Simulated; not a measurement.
All numbers below come from DFT PBE, scalar-relativistic, plane waves, PAW. Cutoff 420 eV, Γ-centred meshes of about 0.25 Å⁻¹ or finer for metals and 0.3 Å⁻¹ for insulators (2π included), Gaussian smearing. No spin polarisation.

A search over trial structures of Nb₂B₄Pt gave this relaxed cell.

```cif
data_structure
_symmetry_space_group_name_H-M 'P 1'
_symmetry_Int_Tables_number 1
_cell_length_a 3.1227
_cell_length_b 3.1227
_cell_length_c 9.0629
_cell_angle_alpha 90.000
_cell_angle_beta 90.000
_cell_angle_gamma 120.000
_cell_volume 76.53
loop_
_atom_site_label
_atom_site_type_symbol
_atom_site_fract_x
_atom_site_fract_y
_atom_site_fract_z
_atom_site_occupancy
Nb1 Nb 0.00000 0.00000 0.17981 1
Nb2 Nb 0.00000 0.00000 0.82019 1
B1 B 0.33333 0.66667 0.35587 1
B2 B 0.66667 0.33333 0.64413 1
B3 B 0.66667 0.33333 0.00321 1
B4 B 0.33333 0.66667 0.99679 1
Pt1 Pt 0.00000 0.00000 0.50000 1
```

**Question.** Is this structure dynamically stable?

**Answer.** As far as tested, yes. The phonons on a 3×3×1 q mesh of the computed 7-atom cell show no imaginary mode. (Phonon run: 12×12×4 k mesh, Gaussian smearing of 0.10 eV.) After random moves of the atoms it relaxes back. The optical modes at Γ run from 113 to 732 cm⁻¹, and the highest mode on the mesh lies at 772 cm⁻¹. Around Nb lie 9 B at 2.41–2.45 Å and 1 Pt at 2.90 Å; around B on its first site lie 3 Pt at 2.23 Å and 3 Nb at 2.41 Å; around B on its second site lie 3 B at 1.80 Å and 6 Nb at 2.41–2.45 Å; Pt has 6 B at 2.23 Å and 2 Nb at 2.90 Å.

Spin–orbit coupling, which can matter for Pt, is left out. Phonons of metals hang on the k mesh and the smearing.

Wall-clock times, where recorded: PBE cell relaxation (7 atoms), 39 s on one thread; PBE phonon run, 11 min on 3 threads. They ran on Arm Neoverse V1. Launch command of the longer: `dft run input.yaml --threads 3 --pin off --max-ram 7680MiB --backend cpu --events-out ev --progress --plain --runs-dir out`. The times give a sense of scale, and aren't a controlled comparison. The hosts were shared, and the program was a development build.
